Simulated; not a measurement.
# Notes on Rb₂HgO₂

```xyz
5
Lattice="0.0000 4.1123 0.0000 4.1123 0.0000 0.0000 2.0562 2.0562 -7.2657" Properties=species:S:1:pos:R:3 pbc="T T T"
Rb    2.0562    2.0562   -2.4558
Rb    4.1123    4.1123   -4.8099
Hg    0.0000    0.0000    0.0000
O     2.0562    2.0562   -5.2168
O     4.1123    4.1123   -2.0489
```

The numbers come from plane-wave PAW DFT: PBEsol, no spin polarisation, 420 eV, 7×7×7 Γ-centred k points, fermi-dirac occupations (width 0.0172 eV). Nothing was relaxed.

(1) Describe some of the short contacts.

(2) What is the band gap?

(3) Where is the largest force?

(4) What is the formation energy?

(5) Is the cell too large or too small?

Origin: a known structure type with other elements, at an estimated volume, so it need not be a known compound. Caveats: no spin-orbit coupling, which can shift this gap by tenths of an eV.

## Answers

(1) Hg–O at 2.05 Å: least valence density 0.84 e/Å³ and ELF 0.35 there. Rb–O at 2.76 Å: least valence density 0.14 e/Å³ and ELF 0.05 there, a closed-shell (ionic or weak) contact. Both are smooth PAW fields, read partly inside the augmentation spheres.

(2) The gap is 1.84 eV, direct at the points sampled. A semilocal functional usually gives too small a gap.

(3) The largest is on O4 (and as large on other atoms): 1.35 eV/Å, components (0.00, 0.00, -1.35). It makes 0° with the line to a nearest neighbour, Hg3 at 2.05 Å, pointing towards it.

(4) -1.05 eV an atom against the elements' usual phases (free molecules for gases, crystals otherwise, with no correction for O₂ or N₂), so it is bound against them; other compounds may still compete. Relaxing would lower it.

(5) The pressure is -2.7 GPa (compression positive), so with the atoms held at these fractions the cell would first shrink; the forces are large, so a full relaxation may end otherwise. The principal stresses -7.8, -0.2, -0.2 GPa differ, so its shape would change too.

The run behind this (5 atoms in its input) took 35 s (wall time) on one thread (processor not recorded). The program was a development build.
